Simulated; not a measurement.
# CuSe: the cost of one run

Method: DFT PBE+U (U = 5 eV, J = 0.9 eV on Cu d), plane waves, PAW.

### 1 The structure to begin with

Symmetry: P-6m2, No. 187, hexagonal system. The conventional cell has a = 3.609 Å, b = 3.609 Å, c = 3.522 Å, α = 90.00°, β = 90.00°, γ = 120.00°. Cu (site symmetry -6m2) is surrounded by 6 Se at 2.73 Å. Se (site symmetry -6m2) is surrounded by 6 Cu at 2.73 Å.

Structure file:

```cif
data_structure
_symmetry_space_group_name_H-M 'P 1'
_symmetry_Int_Tables_number 1
_cell_length_a 3.6087
_cell_length_b 3.6087
_cell_length_c 3.5219
_cell_angle_alpha 90.000
_cell_angle_beta 90.000
_cell_angle_gamma 120.000
_cell_volume 39.72
loop_
_atom_site_label
_atom_site_type_symbol
_atom_site_fract_x
_atom_site_fract_y
_atom_site_fract_z
_atom_site_occupancy
Cu1 Cu 0.00000 0.00000 0.00000 1
Se1 Se 0.66667 0.33333 0.50000 1
```

Magnetic order typed: ferromagnetic.

An earlier series on this cell reached its lowest free state from «random orbitals: single harmonics, first filling», perhaps among other starts (it ended with site moments under 0.05 μB).

### 2 Random orbitals: single harmonics, second filling

input.yaml

```yaml
crystal:
  lattice:
    - [3.60865777, 0.0, 0.0]
    - [-1.80432888, 3.1251893, 0.0]
    - [0.0, 0.0, 3.52187119]
  atoms:
    - { symbol: Cu, position: [0.0, 0.0, 0.0], spin: 1.0 }
    - { symbol: Se, position: [0.6666666667, 0.3333333333, 0.5] }
basis:
  ecutwfc: 420
  ecutrho_ratio: 4
kpoints:
  mp_grid: { grid: [6, 6, 5] }
hamiltonian:
  xc: pbe
  hubbard:
    sites:
      - { site: 0, l: d, u: 5.0, j: 0.9, starting_ns: [{ spin: up, occupation_matrix: s0up }, { spin: down, occupation_matrix: s0down }] }
    occupation_matrices:
      s0up:
        matrix:
          - [0.97, 0.0, 0.0, 0.0, 0.0]
          - [0.0, 0.97, 0.0, 0.0, 0.0]
          - [0.0, 0.0, 0.97, 0.0, 0.0]
          - [0.0, 0.0, 0.0, 0.97, 0.0]
          - [0.0, 0.0, 0.0, 0.0, 0.97]
      s0down:
        matrix:
          - [0.97, 0.0, 0.0, 0.0, 0.0]
          - [0.0, 0.97, 0.0, 0.0, 0.0]
          - [0.0, 0.0, 0.97, 0.0, 0.0]
          - [0.0, 0.0, 0.0, 0.97, 0.0]
          - [0.0, 0.0, 0.0, 0.0, 0.02]
    ns_hold: until_converged
scf:
  occupations: { method: gaussian, width: 0.05 }
  lower_state_search: "off"
  max_iter: 150
output:
  forces: true
  stress: true
  eigenvalues: true
  populations: true
  hubbard: { sites: [{ site: 0, l: d }] }
magnetization:
  spin_polarized: true
```

The typed matrices put 0.97 on the chosen orbitals and 0.02 on the others, and are held until the SCF converges, then released.

Run with:

```bash
$ dft run input.yaml --threads 2 --pin off --max-ram 3072MiB --backend cpu --events-out ev --progress --plain --runs-dir out
```

**Question.** How long does this run take on 2 threads of Arm Neoverse N1, shared host, and how much memory does it need?

About 35 s, with a peak of 0.38 GiB.
